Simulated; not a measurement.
Input

```yaml
crystal:
  lattice:
    - [0.0, 1.9228496765, 1.9228496765]
    - [1.9228496765, 0.0, 1.9228496765]
    - [1.9228496765, 1.9228496765, 0.0]
  atoms:
    - { symbol: Ir, position: [0.0, 0.0, 0.0] }
hamiltonian:
  xc: r2scan
  pseudopotentials:
    kind: paw
    paw:
      Ir: "pseudopotentials/Ir.paw"
basis:
  ecutwfc: 500
  fft_grid_basis: typed
kpoints:
  mp_grid: { grid: [7, 7, 7], shift: [0, 0, 0] }
magnetization:
  spin_polarized: false
scf:
  occupations: { method: fermi_dirac, width: 0.1 }
```

Terminal output

```
Engine: dft, x86_64-unknown-linux-gnu
Pseudopotentials: kind: paw
Pseudopotential: Ir, paw, valence charge 17, recommended cutoff 500 eV (meta_gga) 
Functional definition: r2SCAN
  parameter k0 = 0.174
  parameter k1 = 0.065
  parameter a1 = 4.9479
  exchange = r2scan_x(k0 = k0, k1 = k1, a1 = a1)
  correlation = r2scan_c
Crystal: 1 atoms, lattice volume = 14.219 Å³
Basis set: ecut = 500 eV, 339 PW (Γ), exchange–correlation on 80×80×80 points (64 copies of the dense FFT grid, shifted against one another)
Bands: 13, of which v1, the nominal top of the filled ones, is band 9 counted from 1 (8 counted from 0)
Symmetry: 48 space group operations
Space group: Fm-3m (ITA 225), of the structure as read, at distance tolerance 2.4e-5 Å
k-points: 20 of 343
Non-local potential: Ir, projectors of the file, l = 0: 3, l = 1: 2, l = 2: 2, l = 3: 1
PAW form: soft (Blöchl's): semilocal exchange-correlation on the pseudo side does not see the compensation charge
PAW frozen core: Ir, regenerated for the run's functional (the file was generated under x = pbe(κ = 0.804, μ = 0.2195149727645171), c = pbe(β = 0.06672455060314922))
PAW one-centre angular grid: Ir, 590 points (default); XC on 160 Gauss nodes
Initial density: superposition of atomic densities (neutral atoms: chi_scale 0, normalization atom), corrected by the library's trained network
Initial wavefunctions: pseudopotential atomic-orbital guess
Functional: x = r2scan, c = r2scan; τ floored in thin density (d = 2e-4 eV/Å³)
SCF iter   1: F=—  HF=-11948.787818 eV  |F-HF|=—  |Δ(HF+E_count)|=         —  Δρ=1.34e-2  dr2=1.09e-2  dr2_τ=3.92e-2  ethr=1.77e-3  ⟨swp⟩=5.2  Hψ=1490  notcnv=0
SCF iter   2: F=—  HF=-11948.814535 eV  |F-HF|=—  |Δ(HF+E_count)|=   2.67e-2  Δρ=6.48e-3  dr2=1.26e-3  dr2_τ=5.65e-4  ethr=6.42e-5  ⟨swp⟩=2.1  Hψ=597  notcnv=0
SCF iter   3: F=—  HF=-11948.815284 eV  |F-HF|=—  |Δ(HF+E_count)|=   7.50e-4  Δρ=2.01e-3  dr2=1.21e-4  dr2_τ=3.68e-5  ethr=7.41e-6  ⟨swp⟩=1.9  Hψ=323  notcnv=0
SCF iter   4: F=—  HF=-11948.815366 eV  |F-HF|=—  |Δ(HF+E_count)|=   8.21e-5  Δρ=1.50e-4  dr2=1.34e-6  dr2_τ=1.47e-7  ethr=7.09e-7  ⟨swp⟩=2.4  Hψ=383  notcnv=0
SCF iter   5: F=—  HF=-11948.815358 eV  |F-HF|=—  |Δ(HF+E_count)|=   8.07e-6  Δρ=4.14e-5  dr2=1.33e-7  dr2_τ=2.09e-8  ethr=7.85e-9  ⟨swp⟩=2.1  Hψ=391  notcnv=0
SCF iter   6: F=-11948.815358 eV  HF=-11948.815358 eV  |F-HF|=1.06e-9  |Δ(HF+E_count)|=   5.55e-8  Δρ=1.24e-5  dr2=1.46e-8  dr2_τ=1.27e-9  ethr=5.88e-10  ⟨swp⟩=2.0  Hψ=515  notcnv=0
SCF 1 converged in 6 iterations: F = -11948.815358 eV  dr2 = 1.46e-8
SCF converged after 6 iterations
Free energy (F): -11948.815358 eV
Harris-Foulkes:  -11948.815358 eV  (|F-HF|=1.06e-9)
Internal energy: -11948.800203 eV  (E = F + TS)
E sigma→0 (E₀):  -11948.807780 eV
Entropy (-TS):   -0.015156 eV (-15.156 meV/atom)
Fermi energy:    25.490663 eV
--- Per-component energies (eV) ---
  E_band       = -102.874241
  E_kinetic    = 623.559770
  E_local      = -1072.429528  (includes V_loc(G=0)·N_el)
  E_nonlocal   = 73.950285
  E_hartree    = 412.327059
  E_xc         = -255.496090
  E_vxc        = -333.601946  (∫ρ·V_xc dr)
  E_paw        = -9249.715657  (= ΣΔE_a)
  E_vpaw       = -239.709400  (= ΣTr[D̂ρ^β])
  E_aug_tail   = -0.000017  (compensation charges beyond the density's cutoff)
  E_vtau       = 20.706505  (kinetic-family band-sum trace: ∫τ·v_τ [+ j·A + Jᵃ·Aᵃ] dr)
  E_ewald      = -2480.679131
  E_core_change = -0.316894  (= ΣΔE_core)
  E_smearing   = -0.015156  (= −TS)
  E_closure    = -0.000000  (closes the sum)
  Σ components = -11948.815358   (vs F -11948.815358, Δ=0.00e0)
```

The run behind this took 0.38 s on 4 threads (processor not recorded). The program was a development build.
